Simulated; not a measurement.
**ZrGaSnH, a known structure type with other elements, at an estimated volume**

```
Zr Sn H Ga
1.0
     4.15864    0.00000    0.00000
    -2.07932    3.60149    0.00000
     0.00000    0.00000    4.81571
Zr Sn H Ga
1 1 1 1
Cartesian
  0.0000 0.0000 0.0000
  -0.0002 2.4011 2.1772
  2.0795 1.2004 4.5104
  2.0795 1.2004 2.8923
```

Level: PBE, no spin polarisation; 420 eV; 6×6×6 Γ-centred mesh; gaussian occupations (width 0.0352 eV); the program, fixed geometry.

Describe some of the short contacts.

H–Ga at 1.62 Å: least valence density 0.64 e/Å³ and ELF 0.45 there. Zr–H at 2.42 Å: least valence density 0.19 e/Å³ and ELF 0.15 there. Sn–Ga at 2.50 Å: least valence density 0.43 e/Å³ and ELF 0.52 there. These are pseudo-fields; inside the PAW spheres they differ from the all-electron ones.

What happens at the Fermi level?

It is a metal, with about 3.8 states/eV a cell as the mean within 0.25 eV of the Fermi level, mostly Zr d (73 %).

What is the formation energy?

0.31 eV an atom against the elements' usual phases (free molecules for gases, crystals otherwise, with no correction for O₂ or N₂), so at this geometry it isn't bound against them. Relaxing would lower it.

What does the stress say?

The pressure is 1.9 GPa (compression positive), so with the atoms held at these fractions the cell would first expand; the forces are large, so a full relaxation may end otherwise.

Origin: a known structure type with other elements, at an estimated volume, so it need not be a known compound. Caveats: atoms or cell far from equilibrium.

The run behind this (4 atoms in its input) needed 52 s of wall time on one thread of Arm Neoverse V1, with a peak memory of 0.43 GiB. Command: `dft run input.yaml --threads 1 --pin off --max-ram 2560MiB --backend cpu --events-out ev --progress --plain --runs-dir out`. The host was shared, and the program was a development build.
